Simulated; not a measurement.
This guess for GdNbO₄ is about to be relaxed.

```yaml
crystal:
  lattice:
    - [0.00000, 3.42947, 3.42947]
    - [3.42947, 0.00000, 3.42947]
    - [3.42947, 3.42947, 0.00000]
  atoms:
    - { symbol: Gd, position: [0.50000, 0.50000, 0.50000] }
    - { symbol: Nb, position: [0.00000, 0.00000, 0.00000] }
    - { symbol: O, position: [0.86086, 0.86086, 0.86086] }
    - { symbol: O, position: [0.86086, 0.86086, 0.41741] }
    - { symbol: O, position: [0.86086, 0.41741, 0.86086] }
    - { symbol: O, position: [0.41741, 0.86086, 0.86086] }
```

Computed with DFT PBE, scalar-relativistic, plane waves, PAW. Cutoff 420 eV, Gaussian smearing, Γ-centred meshes. Cell and atoms relax first on a coarse mesh and then on a converged one. In between, the cell is made exact in the group found at 0.06 Å. The steps can't lower the symmetry of their start. Collinear spin, starting moments Gd 7.0 μB.

A guess keeps its type if space group and coordination stay and the shape of the cell changes little (axis ratios within about 15 %, angles within 6°); the volume may change.

Problem. Does this structure survive the relaxation?

Solution. It keeps its type. The symmetry stays F-43m (No. 216). The volume per atom grows by 40.7 %, from 13.4 to 18.9 Å³. The shortest distance goes from 1.65 Å (Nb–O) to 1.82 Å (Nb–O). Counting neighbours within 15 % of an atom's shortest distance, the start has Gd 12, Nb 4, O 1 and the end Gd 12, Nb 4, O 1.

The last run used collinear spin, an 8×8×8 mesh for its 6-atom cell and Gaussian smearing of 0.01 eV. The 4f shell of Gd is treated without a Hubbard U, which places its levels poorly. Another magnetic order may lie lower. A structure relaxed within its symmetry needn't be a true minimum. Another cell of GdNbO4 relaxed alike, in P-43m, lies 1.11 eV/atom lower, so this cell isn't the stable form at this level.

Wall-clock times with 6 atoms in the input, where recorded: PBE single point, 7.5 s; PBE cell relaxation (3 runs), 23 to 60 s each. They ran on one thread of Intel Xeon Platinum 8488C (Sapphire Rapids). Launch command: `dft run input.yaml --threads 1 --pin off --max-ram 2560MiB --backend cpu --events-out ev --progress --plain --runs-dir out`. This isn't a like-for-like benchmark. The hosts were shared, so the times are rough. The program was a development build.
